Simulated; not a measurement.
Theory: DFT PBE, scalar-relativistic, plane waves, PAW. All cells share a 420 eV cutoff and Γ-centred k meshes spaced at most about 0.3 Å⁻¹ (about 0.25 or finer for metals, 2π included). No spin polarisation.

These are static total energies at zero pressure.

Question: Order these relaxed structures of Cd4P by energy, lowest first, with the energy over the lowest of them.
A.

```cif
data_structure
_symmetry_space_group_name_H-M 'P-4m2'
_symmetry_Int_Tables_number 115
_cell_length_a 3.2109
_cell_length_b 3.2109
_cell_length_c 10.8700
_cell_angle_alpha 90.000
_cell_angle_beta 90.000
_cell_angle_gamma 90.000
_cell_volume 112.07
loop_
_atom_site_label
_atom_site_type_symbol
_atom_site_symmetry_multiplicity
_atom_site_Wyckoff_symbol
_atom_site_fract_x
_atom_site_fract_y
_atom_site_fract_z
_atom_site_occupancy
Cd1 Cd 2 f 0.50000 0.50000 0.82870 1
Cd2 Cd 2 g 0.00000 0.50000 0.59889 1
P1 P 1 a 0.00000 0.00000 0.00000 1
```

B.

```cif
data_structure
_symmetry_space_group_name_H-M 'Cmmm'
_symmetry_Int_Tables_number 65
_cell_length_a 6.5648
_cell_length_b 9.4692
_cell_length_c 3.8930
_cell_angle_alpha 90.000
_cell_angle_beta 90.000
_cell_angle_gamma 90.000
_cell_volume 242.00
loop_
_atom_site_label
_atom_site_type_symbol
_atom_site_symmetry_multiplicity
_atom_site_Wyckoff_symbol
_atom_site_fract_x
_atom_site_fract_y
_atom_site_fract_z
_atom_site_occupancy
Cd1 Cd 4 h 0.71722 0.00000 0.50000 1
Cd2 Cd 4 i 0.50000 0.78251 0.00000 1
P1 P 2 a 0.00000 0.00000 0.00000 1
```

C.

```cif
data_structure
_symmetry_space_group_name_H-M 'Pm-3m'
_symmetry_Int_Tables_number 221
_cell_length_a 5.2440
_cell_length_b 5.2440
_cell_length_c 5.2440
_cell_angle_alpha 90.000
_cell_angle_beta 90.000
_cell_angle_gamma 90.000
_cell_volume 144.21
loop_
_atom_site_label
_atom_site_type_symbol
_atom_site_symmetry_multiplicity
_atom_site_Wyckoff_symbol
_atom_site_fract_x
_atom_site_fract_y
_atom_site_fract_z
_atom_site_occupancy
Cd1 Cd 3 c 0.00000 0.50000 0.50000 1
Cd2 Cd 1 a 0.00000 0.00000 0.00000 1
P1 P 1 b 0.50000 0.50000 0.50000 1
```

D.

```cif
data_structure
_symmetry_space_group_name_H-M 'P-1'
_symmetry_Int_Tables_number 2
_cell_length_a 4.8044
_cell_length_b 6.5006
_cell_length_c 8.2967
_cell_angle_alpha 70.231
_cell_angle_beta 88.665
_cell_angle_gamma 72.299
_cell_volume 231.38
loop_
_atom_site_label
_atom_site_type_symbol
_atom_site_symmetry_multiplicity
_atom_site_Wyckoff_symbol
_atom_site_fract_x
_atom_site_fract_y
_atom_site_fract_z
_atom_site_occupancy
Cd1 Cd 2 i 0.88706 0.73021 0.54835 1
Cd2 Cd 2 i 0.95000 0.73110 0.08516 1
Cd3 Cd 2 i 0.49512 0.63014 0.31537 1
Cd4 Cd 2 i 0.51720 0.71595 0.85158 1
P1 P 2 i 0.97013 0.98270 0.74264 1
```

E.

```cif
data_structure
_symmetry_space_group_name_H-M 'I4/mmm'
_symmetry_Int_Tables_number 139
_cell_length_a 5.4698
_cell_length_b 5.4698
_cell_length_c 8.3985
_cell_angle_alpha 90.000
_cell_angle_beta 90.000
_cell_angle_gamma 90.000
_cell_volume 251.27
loop_
_atom_site_label
_atom_site_type_symbol
_atom_site_symmetry_multiplicity
_atom_site_Wyckoff_symbol
_atom_site_fract_x
_atom_site_fract_y
_atom_site_fract_z
_atom_site_occupancy
Cd1 Cd 4 e 0.50000 0.50000 0.18387 1
Cd2 Cd 4 c 0.00000 0.50000 0.00000 1
P1 P 2 a 0.00000 0.00000 0.00000 1
```

Answer: D (0 meV/atom), B (53 meV/atom), A (112 meV/atom), E (133 meV/atom), C (230 meV/atom). Forms: D P-1; B Cmmm; A P-4m2; E I4/mmm; C Pm-3m. Counting Cd atoms around P (those within 1.25 times the shortest such distance or 1.15 times the sum of covalent radii; a plus sign parts nearer from farther groups): D has P 6+1; B has P 6; A has P 8; E has P 6; C has P 6. Origin: A, B, C and E, invented; D, invented, then shaken at random and relaxed again. Even the lowest of the cells shown lies +0.05 eV/atom against the elements.

For metals, differences of a few meV/atom aren't resolved. Cells relaxed within their symmetry can be saddle points. Some structure types and database cells were kept out of the candidates from the start, so a known form may be missing.
